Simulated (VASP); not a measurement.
# TiAl₃: Hubbard U by linear response

TiAl₃, I4/mmm (no. 139), 32 atoms in the cell. PBE, linear-response Hubbard U; PAW potentials Ti_sv, Al (PBE set).

Shifted element: Ti; Shifted shell (l): 2; Cell repeated: 2 × 2 × 2; Shifts (eV): -0.2, -0.1, 0.1, 0.2.

## Input

INCAR.step1:
```
SYSTEM = TiAl3
PREC = Accurate
ENCUT = 450
EDIFF = 1E-7
NELM = 200
ALGO = Normal
ISMEAR = 1
SIGMA = 0.1
LREAL = .False.
LASPH = .True.
LMAXMIX = 4
LORBIT = 11
LWAVE = .True.
LCHARG = .True.
GGA = PE
ISPIN = 2
MAGMOM = 0 0 0 0 0 0 0 0 0 0 0 0 0 0 0 0 0 0 0 0 0 0 0 0 0 0 0 0 0 0 0 0
AMIX = 0.2
BMIX = 1E-4
AMIX_MAG = 0.8
BMIX_MAG = 1E-4
```

INCAR.step2, as INCAR.step1 but for:
```
- LWAVE = .True.
- LCHARG = .True.
+ LWAVE = .False.
+ LCHARG = .False.
+ LDAU = .True.
+ LDAUTYPE = 3
+ LDAUL = 2 -1 -1
+ LDAUU = -0.2 0 0
+ LDAUJ = -0.2 0 0
+ LDAUPRINT = 1
+ ISTART = 1
+ ICHARG = 11
```

INCAR.step3, as INCAR.step2 but for:
```
- ICHARG = 11
+ ICHARG = 1
```

INCAR.step4, as INCAR.step3 but for:
```
- LDAUU = -0.2 0 0
- LDAUJ = -0.2 0 0
- ICHARG = 1
+ LDAUU = -0.1 0 0
+ LDAUJ = -0.1 0 0
+ ICHARG = 11
```

INCAR.step5, as INCAR.step4 but for:
```
- ICHARG = 11
+ ICHARG = 1
```

INCAR.step6, as INCAR.step5 but for:
```
- LDAUU = -0.1 0 0
- LDAUJ = -0.1 0 0
- ICHARG = 1
+ LDAUU = 0.1 0 0
+ LDAUJ = 0.1 0 0
+ ICHARG = 11
```

INCAR.step7, as INCAR.step6 but for:
```
- ICHARG = 11
+ ICHARG = 1
```

INCAR.step8, as INCAR.step7 but for:
```
- LDAUU = 0.1 0 0
- LDAUJ = 0.1 0 0
- ICHARG = 1
+ LDAUU = 0.2 0 0
+ LDAUJ = 0.2 0 0
+ ICHARG = 11
```

INCAR.step9, as INCAR.step8 but for:
```
- ICHARG = 11
+ ICHARG = 1
```

KPOINTS:
```
k-points
0
Gamma
  5 5 5
```

POSCAR:
```
TiAl3
1.0
   -3.8222135426      3.8222135426      8.5613375894
    3.8222135426     -3.8222135426      8.5613375894
    3.8222135426      3.8222135426     -8.5613375894
Ti Ti Al
1 7 24
Direct
    0.0000000000      0.0000000000      0.0000000000
    0.0000000000      0.0000000000      0.5000000000
    0.0000000000      0.5000000000      0.0000000000
    0.0000000000      0.5000000000      0.5000000000
    0.5000000000      0.0000000000      0.0000000000
    0.5000000000      0.0000000000      0.5000000000
    0.5000000000      0.5000000000      0.0000000000
    0.5000000000      0.5000000000      0.5000000000
    0.1250000000      0.3750000000      0.2500000000
    0.1250000000      0.3750000000      0.7500000000
    0.1250000000      0.8750000000      0.2500000000
    0.1250000000      0.8750000000      0.7500000000
    0.6250000000      0.3750000000      0.2500000000
    0.6250000000      0.3750000000      0.7500000000
    0.6250000000      0.8750000000      0.2500000000
    0.6250000000      0.8750000000      0.7500000000
    0.3750000000      0.1250000000      0.2500000000
    0.3750000000      0.1250000000      0.7500000000
    0.3750000000      0.6250000000      0.2500000000
    0.3750000000      0.6250000000      0.7500000000
    0.8750000000      0.1250000000      0.2500000000
    0.8750000000      0.1250000000      0.7500000000
    0.8750000000      0.6250000000      0.2500000000
    0.8750000000      0.6250000000      0.7500000000
    0.2500000000      0.2500000000      0.0000000000
    0.2500000000      0.2500000000      0.5000000000
    0.2500000000      0.7500000000      0.0000000000
    0.2500000000      0.7500000000      0.5000000000
    0.7500000000      0.2500000000      0.0000000000
    0.7500000000      0.2500000000      0.5000000000
    0.7500000000      0.7500000000      0.0000000000
    0.7500000000      0.7500000000      0.5000000000
```

Commands (each step's output is kept before the next begins):
```
cat potpaw_PBE.64/Ti_sv/POTCAR potpaw_PBE.64/Ti_sv/POTCAR potpaw_PBE.64/Al/POTCAR > POTCAR
cp INCAR.step1 INCAR
mpirun -np 4 vasp_std > vasp.out
cp CHGCAR CHGCAR.0
cp WAVECAR WAVECAR.0
cp INCAR.step2 INCAR
mpirun -np 4 vasp_std > vasp.out
cp CHGCAR.0 CHGCAR
cp WAVECAR.0 WAVECAR
cp INCAR.step3 INCAR
mpirun -np 4 vasp_std > vasp.out
cp CHGCAR.0 CHGCAR
cp WAVECAR.0 WAVECAR
cp INCAR.step4 INCAR
mpirun -np 4 vasp_std > vasp.out
cp CHGCAR.0 CHGCAR
cp WAVECAR.0 WAVECAR
cp INCAR.step5 INCAR
mpirun -np 4 vasp_std > vasp.out
cp CHGCAR.0 CHGCAR
cp WAVECAR.0 WAVECAR
cp INCAR.step6 INCAR
mpirun -np 4 vasp_std > vasp.out
cp CHGCAR.0 CHGCAR
cp WAVECAR.0 WAVECAR
cp INCAR.step7 INCAR
mpirun -np 4 vasp_std > vasp.out
cp CHGCAR.0 CHGCAR
cp WAVECAR.0 WAVECAR
cp INCAR.step8 INCAR
mpirun -np 4 vasp_std > vasp.out
cp CHGCAR.0 CHGCAR
cp WAVECAR.0 WAVECAR
cp INCAR.step9 INCAR
mpirun -np 4 vasp_std > vasp.out
```

## Result

- U (eV): 6.2
- Bare response (electrons/eV): 0.848
- Relaxed response (electrons/eV): 0.135

Electrons in the shifted shell, density kept fixed:

| Shift (eV) | Electrons |
|---|---|
| -0.20 | 1.856 |
| -0.10 | 1.935 |
| 0.00 | 2.019 |
| 0.10 | 2.105 |
| 0.20 | 2.195 |

Electrons in the shifted shell, density relaxed:

| Shift (eV) | Electrons |
|---|---|
| -0.20 | 1.992 |
| -0.10 | 2.005 |
| 0.00 | 2.019 |
| 0.10 | 2.032 |
| 0.20 | 2.046 |

Limits: The slopes are limited by the printed digits (0.001 electrons) and by how far each density was converged; images of the shifted atom lie 7.6 Å apart, and larger cells weren't run; one step of the last printed digit moves U by about 0.1 eV.

VASP 6.6.1 took 5814 s on 4 cores (AMD EPYC 7R13 (Zen 3)), a shared host.
